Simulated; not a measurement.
input.yaml

```yaml
crystal:
  lattice:
    - [4.1230031614, 0.0, 0.0]
    - [-2.0615015807, 3.5706254776, 0.0]
    - [0.0, 0.0, 7.3718896789]
  atoms:
    - { symbol: Si, position: [0.0, 0.0, 0.0] }
    - { symbol: P, position: [0.0, 0.0, 0.25] }
    - { symbol: Si, position: [0.3333333333, 0.6666666667, 0.3333333333] }
    - { symbol: P, position: [0.3333333333, 0.6666666667, 0.5833333333] }
    - { symbol: Si, position: [0.6666666667, 0.3333333333, 0.6666666667] }
    - { symbol: P, position: [0.6666666667, 0.3333333333, 0.9166666667] }
basis:
  ecutwfc: 420
kpoints:
  mp_grid: { grid: [12, 12, 6] }
hamiltonian:
  xc: pbe
scf:
  occupations: { method: gaussian, width: 0.1 }
output:
  forces: true
  stress: true
  eigenvalues: true
  populations: true
relax:
  adjacent_minimum: "off"
  f_tol: 0.01
  max_steps: 45
  cell: { stress_tol: 0.05 }
```

Run as
```bash
dft run input.yaml --threads 1 --pin off --max-ram 2560MiB --backend cpu --events-out ev --progress --plain --runs-dir out
```

These are results of an electronic-structure code, DFT PBE, scalar-relativistic, plane waves, PAW, not measurements.

Part of what the program printed, abridged (final results; tables in files aren't shown):

```
SCF 10 converged in 5 iterations: F = -4173.865356 eV  dr2 = 2.77e-11
SCF converged after 5 iterations
Free energy (F): -4173.865356 eV
Harris-Foulkes:  -4173.865356 eV  (|F-HF|=2.73e-12)
Internal energy: -4173.857609 eV  (E = F + TS)
E sigma→0 (E₀):  -4173.861483 eV
Entropy (-TS):   -0.007747 eV (-1.291 meV/atom)
Fermi energy:    8.149302 eV
--- Per-component energies (eV) ---
  E_band       = 42.456117
  E_kinetic    = 331.969558
  E_local      = -242.945125  (includes V_loc(G=0)·N_el)
  E_nonlocal   = 178.160316
  E_hartree    = 63.725190
  E_xc         = -350.581194
  E_vxc        = -323.263285  (∫ρ·V_xc dr)
  E_paw        = -3245.130135  (= ΣΔE_a)
  E_vpaw       = -28.915777  (= ΣTr[D̂ρ^β])
  E_aug_tail   = 0.000030  (compensation charges beyond the density's cutoff)
  E_ewald      = -909.056249
  E_smearing   = -0.007747  (= −TS)
--- Forces (eV/Å), atoms counted from 1 ---
  atom   1  Si     0.00000000     0.00000000     0.00005529
  atom   2  P      0.00000000     0.00000000    -0.00005531
  atom   3  Si     0.00000000     0.00000000     0.00005529
  atom   4  P      0.00000000     0.00000000    -0.00005531
  atom   5  Si     0.00000000     0.00000000     0.00005529
  atom   6  P      0.00000000     0.00000000    -0.00005531
--- Stress (GPa, compression-positive) ---
        0.004837       0.000000       0.000000
        0.000000       0.004837       0.000000
        0.000000       0.000000       0.005379
  P = ⅓ Tr σ = 0.0050 GPa (0.050 kbar)
--- Band table (eV; the first three rows and the last of 100) ---
  k-point 0: bands = ["-6.5860", "-4.6503", "-4.6503", "1.8850", "1.8850", "3.9489", "3.9489", "3.9489", "3.9489", "5.3068", "5.3068", "5.7259", "5.7259", "6.5391", "7.1882", "8.9184", "8.9184", "9.4671", "9.4671", "9.4671"]
  k-point 1: bands = ["-6.5291", "-5.2100", "-4.0532", "0.9495", "2.8650", "3.8119", "3.8119", "4.1426", "4.1426", "5.2101", "5.2101", "5.4254", "6.1175", "6.1663", "7.4664", "9.0637", "9.0637", "9.1883", "9.1883", "9.7571"]
  k-point 2: bands = ["-6.3589", "-5.6921", "-3.5193", "0.1975", "3.7309", "3.7309", "3.8038", "4.3894", "4.3894", "4.9701", "4.9701", "5.2527", "5.4273", "6.7311", "7.6125", "8.9984", "8.9984", "9.4168", "9.4168", "9.9107"]
  k-point 99: bands = ["-3.9792", "-3.9792", "-3.9792", "-0.8114", "-0.8114", "-0.8114", "2.5380", "2.5380", "2.5380", "3.9744", "3.9744", "3.9744", "10.1623", "10.1623", "10.1623", "10.7514", "10.7514", "10.7514", "12.1901", "12.1901"]
--- Relaxed structure (8 steps of the walk, 8 accepted, 2 SCFs on fresh bases) ---
  F+E_penalty+E_count = -4173.86535578 eV   max|allowed force component| = 5.530e-5 eV/Å   (the final SCF, on the basis selected at the relaxed cell)
  cell:  # Å, volume = 110.6599 Å³
    - [4.05228516, 0.0, 0.0]
    - [-2.02614258, 3.50938189, 0.0]
    - [0.0, 0.0, 7.78143588]
  atoms:
    - { symbol: Si, position: [0.0, 0.0, -0.02162496] }
    - { symbol: P, position: [0.0, 0.0, 0.27162496] }
    - { symbol: Si, position: [0.33333333, 0.66666666, 0.31170837] }
    - { symbol: P, position: [0.33333333, 0.66666666, 0.60495829] }
    - { symbol: Si, position: [0.66666666, 0.33333333, 0.64504170] }
    - { symbol: P, position: [0.66666666, 0.33333333, 0.93829162] }
--- Löwdin populations: 6 sites ---
  site symbol q [e]
     0     Si      3.8349
     1      P      5.0136
     2     Si      3.8349
     3      P      5.0136
     4     Si      3.8349
     5      P      5.0136
  spilling = 0.016830 (of n_electrons = 27.000000)
```

The relaxation met its thresholds.

Time: 2.4 min on 1 thread of Intel(R) Xeon(R) Platinum 8488C (Sapphire Rapids), on a shared host, peak memory 0.55 GiB.